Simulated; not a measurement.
## B started on a Zr site and a Sr vacancy, 3.58 Å apart on the ideal sites in cubic perovskite SrZrO3, 39 atoms, charge 0

All numbers come from an electronic-structure code (PAW, plane waves, no spin–orbit coupling) at the single k point (¼, ¼, ¼) without its symmetry partners. The atoms were relaxed with PBEsol in a fixed cell; other functionals are single points on those atoms unless said otherwise. The valence top and gap of the host come from its small cell on a dense mesh, with the band extrema sought between the mesh points, lined up by the mean potential, PBEsol gap 3.31 eV, r²SCAN gap 3.94 eV.

Cell: a = 8.260 Å, b = 8.260 Å, c = 8.260 Å, α = 90.00°, β = 90.00°, γ = 90.00°.

Nearest atoms after relaxation, from the placed atom (for vacancies from the middle of the vacant sites): O at 1.39 Å, O at 1.39 Å, O at 1.41 Å, Sr at 2.78 Å, Sr at 3.19 Å, O at 3.22 Å, O at 3.22 Å, O at 3.23 Å.

Chemical potentials μ are those of reference phases of the elements at zero temperature by the same functional (the usual solids, diamond for C, grey Sn, and the molecules H2, N2, O2, F2, Cl2, Br2 and S8).

```
functional  E(defect) − E(host) − Σ nμ + q·E_VBM (eV)  monopole (eV)  alignment (eV)  formation energy at E_F = VBM (eV)  moment (μB)             wall time, shared host
    PBEsol                                      13.57           0.00            0.00                               13.57          3.0  71 s on NVIDIA GB300 (relaxation)
    r²SCAN                                      14.61           0.00            0.00                               14.61          3.0              8.1 s on NVIDIA GB300
```

r²SCAN one-electron levels near the gap (the ten most localised at most), from the host's valence top:

```
level (eV)  spin  filling  atoms sharing it  element of the atom with most weight
      0.50  down     0.00               3.0                                     O
      0.76  down     0.00               2.8                                     O
      4.24    up     0.00              13.3                                spread
      4.24  down     0.00              13.3                                spread
```

PBEsol tends to spread a hole over several anions where a hybrid would trap it on one, and single points on PBEsol atoms lack that distortion.

All elements are taken at their own reference at once; growth conditions shift these energies, within the limits that competing phases set.

The ideal cubic host may itself distort, and that gain is in these energies.

One k point and a cell of this size can leave errors of several tenths of an eV in such numbers.
